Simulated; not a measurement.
# Sb started on a B site in zincblende BN, 64 atoms, charge 0

All numbers come from an electronic-structure code (PAW, plane waves, no spin–orbit coupling) at the single k point (¼, ¼, ¼) without its symmetry partners. The atoms were relaxed with PBEsol in a fixed cell; other functionals are single points on those atoms unless said otherwise. The valence top and gap of the host come from its small cell on a dense mesh, with the band extrema sought between the mesh points, lined up by the mean potential, PBEsol gap 4.30 eV, HSE06 gap 5.80 eV.

Cell: a = 7.212 Å, b = 7.212 Å, c = 7.212 Å, α = 90.00°, β = 90.00°, γ = 90.00°.

Nearest atoms after relaxation, from the placed atom (for vacancies from the middle of the vacant sites): N at 1.92 Å, N at 1.92 Å, N at 1.92 Å, N at 1.98 Å, B at 2.39 Å, B at 2.39 Å, B at 2.39 Å, B at 2.68 Å.

Chemical potentials μ are those of reference phases of the elements at zero temperature by the same functional (the usual solids, diamond for C, grey Sn, and the molecules H2, N2, O2, F2, Cl2, Br2 and S8).

| functional | E(defect) − E(host) − Σ nμ + q·E_VBM (eV) | monopole (eV) | alignment (eV) | formation energy at E_F = VBM (eV) | moment (μB) | wall time, shared host |
| --- | --- | --- | --- | --- | --- | --- |
| PBEsol | 16.09 | 0.00 | 0.00 | 16.09 | 0 (no spin) | 23 s on 7 threads of Neoverse-V2 (relaxation) |
| HSE06 | 17.01 | 0.00 | 0.00 | 17.01 | 0 (no spin) | 50 s on 7 threads of Neoverse-V2 |

HSE06 one-electron levels near the gap (the ten most localised at most), from the host's valence top:

```tsv
level (eV)	spin	filling	atoms sharing it	element of the atom with most weight
-0.10	both	2.00	36.6	spread
-0.10	both	2.00	36.7	spread
4.40	both	2.00	9.8	Sb
```

All elements are taken at their own reference at once; growth conditions shift these energies, within the limits that competing phases set.

One k point and a cell of this size can leave errors of several tenths of an eV in such numbers.
